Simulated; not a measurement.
The cell is an ordered 8-atom cell of ZnGeSb2 on the zincblende lattice (R3m); cell and atoms were relaxed with r2SCAN. Space group R3m (No. 160), trigonal; conventional cell a = 4.370 Å, c = 42.119 Å, 29.03 Å³ an atom. Around Zn lie 4 Sb at 2.60–2.73 Å; around Zn lie 4 Sb at 2.60–2.65 Å; around Ge lie 4 Sb at 2.63–2.73 Å; around Ge lie 4 Sb at 2.70–2.74 Å; around Sb lie 4 Zn at 2.60–2.65 Å; around Sb lie 3 Zn at 2.60 Å and 1 Ge at 2.63 Å; around Sb lie 4 Ge at 2.70–2.73 Å; around Sb lie 1 Zn at 2.73 Å and 3 Ge at 2.74 Å.

```
Zn Ge Sb
1.0
     2.18509    1.26156   14.03953
    -2.18509    1.26156   14.03953
     0.00000   -2.52313   14.03953
Zn Ge Sb
2 2 4
Direct
  0.99325 0.99325 0.99325
  0.24931 0.24931 0.24931
  0.50556 0.50556 0.50556
  0.74991 0.74991 0.74991
  0.31216 0.31216 0.31216
  0.56788 0.56788 0.56788
  0.81396 0.81396 0.81396
  0.05797 0.05797 0.05797
```

The questions ask for values computed with a PAW code on this geometry. No magnetic order and no zero-point or thermal motion; the cell was built from a prototype and may be hypothetical.

Given (8×8×8 mesh): PBE gives no gap: the lowest nominally empty band dips 0.64 eV below the top of the last filled one (its bottom at F, the top at Γ), so the cell is a metal or semimetal at this level.

**Question.** Estimate the gap with PBE+SOC on 8×8×8.

**Answer.** With PBE+SOC the bands overlap by 0.69 eV (counted from 1, band 112 peaks at T and band 113 bottoms out at F): no gap.

**Question.** Estimate the gap with r2SCAN on 8×8×8.

**Answer.** With r2SCAN the bands overlap by 0.56 eV (counted from 1, band 56 peaks at Γ and band 57 bottoms out at F): no gap.

**Question.** What do these levels agree on?

**Answer.** No level opens a gap, but no hybrid is among them, and semilocal functionals can close a real gap.

Only the levels marked +SOC include spin-orbit coupling.

Timing: 5 timed runs behind this (inputs of 8 atoms) took 53 s to 2.8 min of wall time each (median 79 s), on 2 threads of AMD EPYC 7R13 (Zen 3), plus one NVIDIA H100 GPU for one of the runs. For example: PBE band structure, 53 s on 2 threads; r2SCAN single point, 79 s on 2 threads; PBE relaxation, 89 s on 2 threads; r2SCAN relaxation, 2.8 min on 2 threads. The times give a sense of scale, and aren't a controlled comparison. The hosts were shared with other jobs. The program was a development build.
